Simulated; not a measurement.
Method: DFT PBE, scalar-relativistic, plane waves, PAW, and for the lanthanide a 4f-in-core norm-conserving potential. All cells share a 690 eV cutoff and Γ-centred k meshes spaced at most about 0.3 Å⁻¹ (2π included). No spin polarisation.

Each guess is relaxed in cell and atoms at zero pressure, on a coarse mesh first where it starts far from rest and then on a converged one. The steps can't lower the symmetry of the start, but it can rise. Energies are static (0 K, no zero-point motion).

Two unrelaxed guesses for CsTbF4:

Guess 1.

```
Cs Tb F
1.0
     0.00000    4.06571    4.06571
     4.06571    0.00000    4.06571
     4.06571    4.06571    0.00000
Cs Tb F
1 1 4
Direct
  0.25000 0.25000 0.25000
  0.00000 0.00000 0.00000
  0.62485 0.12546 0.62485
  0.62485 0.62485 0.12546
  0.62485 0.62485 0.62485
  0.12546 0.62485 0.62485
```

Guess 2.

```
Cs Tb F
1.0
     0.00000    4.07683    4.07683
     4.07683    0.00000    4.07683
     4.07683    4.07683    0.00000
Cs Tb F
1 1 4
Direct
  0.50000 0.50000 0.50000
  0.25000 0.25000 0.25000
  0.04543 0.04543 0.04543
  0.04543 0.04543 0.86372
  0.04543 0.86372 0.04543
  0.86372 0.04543 0.04543
```

Question: Where do they end, and which end is lower?

Answer: Guess 2 ends lower, by 1.24 eV/atom. Guess 1: F-43m at 22.4 Å³/atom → F-43m at 14.4 Å³/atom; Guess 2: F-43m at 22.6 Å³/atom → F-43m at 42.5 Å³/atom. Counting F atoms around Cs and Tb (those within 1.25 times the shortest such distance or 1.15 times the sum of covalent radii, 1.27 where that leaves under three; the shortest distance is added where it exceeds 1.18 times the sum of covalent radii), the end of guess 1 has Cs 12, Tb 12 and the end of guess 2 has Cs 12 from 4.2 Å, Tb 4. End of guess 1. Conventional cell: a = 7.017 Å. Cs has 12 F at 2.91 Å and 4 Tb at 3.04 Å; Tb has 12 F at 2.91 Å and 4 Cs at 3.04 Å; F is surrounded by 6 F at 2.45–2.51 Å, 3 Tb at 2.91 Å and 3 Cs at 2.91 Å. End of guess 2. Conventional cell: a = 10.065 Å. Cs is surrounded by 12 F at 4.15 Å and 4 Tb at 4.36 Å; Tb has 4 F at 2.05 Å and 4 Cs at 4.36 Å; F is surrounded by 1 Tb at 2.05 Å, 3 F at 3.35 Å, 3 F at 3.77 Å and 3 Cs at 4.15 Å.

Ends held by symmetry can be saddle points. Neither end is the lowest form computed: that has Cs and Tb ordered on rutile sites, space group Cmmm (No. 65) and lies 0.39 eV/atom below the better end.

Some structure types and database cells were kept out of the candidates from the start, so a known form may be missing.

The lanthanide is trivalent by construction, without f bands, f moments or other valences.
